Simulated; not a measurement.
A crystal relaxed with r2SCAN in a plane-wave code has space group P3m1 (No. 156) and a = 3.617 Å, c = 11.460 Å.

| atom | site | x | y | z |
| --- | --- | --- | --- | --- |
| In | 1b | 0.3333 | 0.6667 | 0.0036 |
| In | 1b | 0.3333 | 0.6667 | 0.4937 |
| In | 1c | 0.6667 | 0.3333 | 0.2485 |
| Y | 1c | 0.6667 | 0.3333 | 0.7445 |
| Xx | 1b | 0.3333 | 0.6667 | 0.1935 |
| Xx | 1b | 0.3333 | 0.6667 | 0.6825 |
| Xx | 1c | 0.6667 | 0.3333 | 0.4386 |
| Xx | 1c | 0.6667 | 0.3333 | 0.9450 |

The r2SCAN gap is indirect, 0.68 eV (A to Γ), below the direct gap of 0.69 eV at Γ. Least and direct gap differ so little that the kind isn't settled. The HSE06 gap is indirect, 1.26 eV (A to Γ), below the direct gap of 1.27 eV at Γ. Least and direct gap differ so little that the kind isn't settled. Meshes: r2SCAN 12×12×2, HSE06 6×6×2.

Q: Which element is Xx?
A. P
B. Bi
C. Sb
D. N

A: D. Xx is N: an ordered 8-atom cell of YIn3N4 on the wurtzite lattice (P3m1). In has 4 N at 2.18–2.19 Å; In has 4 N at 2.16–2.18 Å; In has 4 N at 2.18 Å; Y has 4 N at 2.21–2.30 Å; N has 4 In at 2.18 Å; N has 1 In at 2.16 Å and 3 Y at 2.21 Å; N has 3 In at 2.19 Å and 1 Y at 2.30 Å.

(Calculated; spin-unpolarised; the phase may be known or hypothetical.)

No spin-orbit coupling is included; it can move band edges with weight on the heavy atoms by tenths of an eV.

The meshes of the hybrids are coarse, so their gaps aren't converged to the digits shown.

Cost: 6 timed runs behind this (inputs of 8 atoms) took 4 to 73 s of wall time each (median 18 s), on 4 threads of AMD EPYC 9R45 (Zen 5). Among them: r2SCAN single point, 5 s; r2SCAN relaxation, 17 s; HSE06 single point, 63 s. The times give a sense of scale, and aren't a controlled comparison. The hosts were shared, and the program was a development build.
